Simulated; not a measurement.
# Hydrogen-ended nanocrystal of Si, Si35H36

PAW, plane waves. PBEsol relaxation at the Γ point alone; single points on the relaxed atoms at the Γ point alone. No spin–orbit coupling unless named.

Relaxed structure:

```
Si H
1.0
    22.00000    0.00000    0.00000
     0.00000   22.00000    0.00000
     0.00000    0.00000   22.00000
Si H
35 36
Cartesian
  5.5658 11.0071 10.9983
  10.9942 5.5738 10.9978
  10.9996 11.0017 5.5734
  10.9965 11.0021 11.0007
  10.9985 10.9998 16.4288
  11.0008 16.4250 11.0091
  16.4291 11.0058 11.0042
  6.9230 12.3524 12.3493
  12.3438 6.9329 12.3432
  12.3437 12.3534 6.9309
  12.3532 12.3529 12.3546
  8.2957 8.3014 10.9860
  8.2952 13.7030 11.0154
  13.6975 8.3030 11.0086
  13.7017 13.6970 10.9855
  9.6484 9.6565 6.9309
  9.6417 9.6486 12.3530
  9.6484 15.0684 12.3536
  15.0703 9.6513 12.3451
  8.2966 10.9912 8.3023
  8.2927 11.0139 13.6986
  13.6966 11.0146 8.2967
  13.6985 10.9829 13.7000
  9.6469 6.9313 9.6493
  9.6429 12.3578 9.6488
  9.6461 12.3439 15.0720
  15.0706 12.3451 9.6486
  10.9831 8.3016 8.2989
  11.0084 8.3002 13.6984
  11.0102 13.7051 8.3032
  10.9833 13.6959 13.7034
  6.9250 9.6559 9.6538
  12.3493 9.6498 9.6444
  12.3444 9.6497 15.0705
  12.3481 15.0711 9.6564
  4.6750 10.1505 11.8534
  4.6874 11.8672 10.1341
  10.1342 4.6924 11.8591
  11.8528 4.6854 10.1422
  10.1433 11.8575 4.6831
  11.8643 10.1420 4.6948
  11.8574 11.8657 17.3069
  10.1457 10.1421 17.3206
  11.8609 17.3065 11.8702
  10.1443 17.3127 10.1509
  17.2995 11.8758 11.8670
  17.3293 10.1538 10.1545
  6.0719 13.2306 13.2295
  13.2202 6.0753 13.2187
  13.2220 13.2313 6.0778
  7.4372 7.4398 11.8756
  7.4371 14.5675 10.1285
  14.5571 7.4427 10.1191
  14.5678 14.5541 11.8719
  8.7682 8.7813 6.0772
  8.7718 15.9226 13.2323
  15.9235 8.7700 13.2199
  7.4345 11.8766 7.4400
  7.4309 10.1236 14.5557
  14.5540 10.1265 7.4326
  14.5581 11.8704 14.5623
  8.7665 6.0784 8.7729
  8.7707 13.2240 15.9262
  15.9243 13.2245 8.7721
  11.8728 7.4398 7.4407
  10.1189 7.4367 14.5548
  10.1242 14.5702 7.4446
  11.8701 14.5557 14.5665
  6.0720 8.7798 8.7733
  13.2210 8.7695 15.9234
  13.2235 15.9250 8.7760
```

What are the mean bond lengths by pair (pairs within 1.2 times the sum of covalent radii, less contacts 15 % beyond the pair's median; cation–cation pairs of compounds aside; long ionic contacts are cut short by that bound)?

H–Si 1.505 ± 0.002 Å (standard deviation, 36 bonds); Si–Si 2.343 ± 0.001 Å (standard deviation, 52 bonds).

What gap lies between the top filled and the lowest empty level in the single points?

HSE06 4.34 eV (21 min on 7 threads of Neoverse-V2).
